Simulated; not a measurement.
Here is an unrelaxed guess for SnS₈.

```yaml
crystal:
  lattice:
    - [4.77193, 0.00000, 0.00000]
    - [0.00000, 4.77193, 0.00000]
    - [0.00000, 0.00000, 7.90373]
  atoms:
    - { symbol: Sn, position: [0.00000, 0.00000, 0.24023] }
    - { symbol: S, position: [0.25000, 0.75000, 0.00000] }
    - { symbol: S, position: [0.25000, 0.25000, 0.00000] }
    - { symbol: S, position: [0.75000, 0.75000, 0.00000] }
    - { symbol: S, position: [0.75000, 0.25000, 0.00000] }
    - { symbol: S, position: [0.50000, 0.00000, 0.56160] }
    - { symbol: S, position: [0.50000, 0.50000, 0.56160] }
    - { symbol: S, position: [0.00000, 0.00000, 0.56160] }
    - { symbol: S, position: [0.00000, 0.50000, 0.56160] }
```

The calculation used an electronic-structure code, DFT PBE+D3(BJ), scalar-relativistic, plane waves, PAW. Cutoff 420 eV; k points 4×4×2 on the computed 9-atom cell (Γ-centred); Gaussian smearing, width 0.10 eV; no spin polarisation.

The zero of energy is the elements' standard structures at the same level; no fitted shifts are applied. The references include grey tin.

Q: Estimate its pressure, forces and energy as it stands.

A: The pressure is 8.8 GPa (the mean over three directions, positive in compression), the largest force is 2.09 eV/Å, and the energy is +0.40 eV/atom against the elements. The shortest distance is 2.39 Å.

Q: Is it a good guess?

A: A fair one: relaxing gains about 0.14 eV/atom (the start's value is from the coarse mesh, so the gain is rough) in 24 ionic steps and ends at +0.26 eV/atom on the finer mesh. The symmetry stays P4mm (No. 99). The volume per atom grows by 5.0 %, from 20.0 to 21.0 Å³. The shortest distance goes from 2.39 Å (S–S) to 2.20 Å (S–S). Conventional cell: a = 4.867 Å, c = 7.978 Å. Sn is surrounded by 1 S at 2.73 Å, 4 S at 2.91 Å and 4 S at 3.36 Å; S on a site of symmetry m has 2 S at 2.20 Å, 2 S at 2.67 Å and 1 Sn at 2.91 Å; S on a site of symmetry 2mm is surrounded by 4 S at 2.44–2.47 Å and 2 Sn at 3.36 Å; 2 more sites not described.

The last run used an 8×8×6 mesh (in the run's order of axes) for its 9-atom cell and Gaussian smearing of 0.10 eV. The relaxation can't lower the symmetry of the start, and the grade says only how near the guess is to its own end. Symmetry constrained the relaxation, so the result can be a saddle point.

Wall times with 9 atoms in the input, where recorded: PBE+D3(BJ) single point, 13 s; PBE+D3(BJ) cell relaxation (2 runs), 3.2 to 13 min each. They ran on one thread of Intel Xeon at 2.5 GHz (Skylake/Cascade Lake). Launch command: `dft run input.yaml --threads 1 --pin off --max-ram 2560MiB --backend cpu --events-out ev --progress --plain --runs-dir out`. Each time covers all that its run computed. The hosts were shared with other jobs. The program was a development build.
